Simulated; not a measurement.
What moves the pressure of SiRu?

```
CELL_PARAMETERS angstrom
0.00000 2.44293 2.44293
2.44293 0.00000 2.44293
2.44293 2.44293 0.00000
ATOMIC_POSITIONS crystal
Ru 0.00000 0.00000 0.00000
Si 0.50000 0.50000 0.50000
```

Atom numbers follow the list: Ru1, Si2.

The structure comes from a relaxation in the same program, started in the rocksalt type, and has space group Fm-3m. Whether it is a known phase or the ground state wasn't checked.

These are results of DFT, PBE, all-electron LAPW, scalar-relativistic, not measurements.

Numerical set-up: a Γ-centred 12×12×12 k mesh, Fermi–Dirac smearing of 0.08 eV, basis error target 1 meV/atom, no spin polarisation.

In this reference run the pressure is 0.0 GPa (positive in compression). Each change below is made alone, on the same k mesh, with fractional coordinates held unless an atom is moved; x, y and z are the Cartesian axes.

(1) Order the changes by the shift of the pressure, most negative first.
A. volume scaled by 0.98
B. atom 2 (Si) moved by (0.0000, 0.0000, 0.0800) Å
C. volume scaled by 1.02
D. xy engineering shear strain of +4 %

Results:

(1) C (-3.5 GPa), D (0.0 GPa), B (+0.5 GPa), A (+3.9 GPa).

Timing: 5 timed runs behind this (inputs of 2 atoms) took 12 to 60 s of wall time each (median 15 s), on one thread (processor not recorded). Launch command of the longest: `dft run input.yaml --threads 1 --pin off --max-ram 2048MiB --backend cpu --events-out ev --progress --plain --runs-dir out`. The program was a development build.
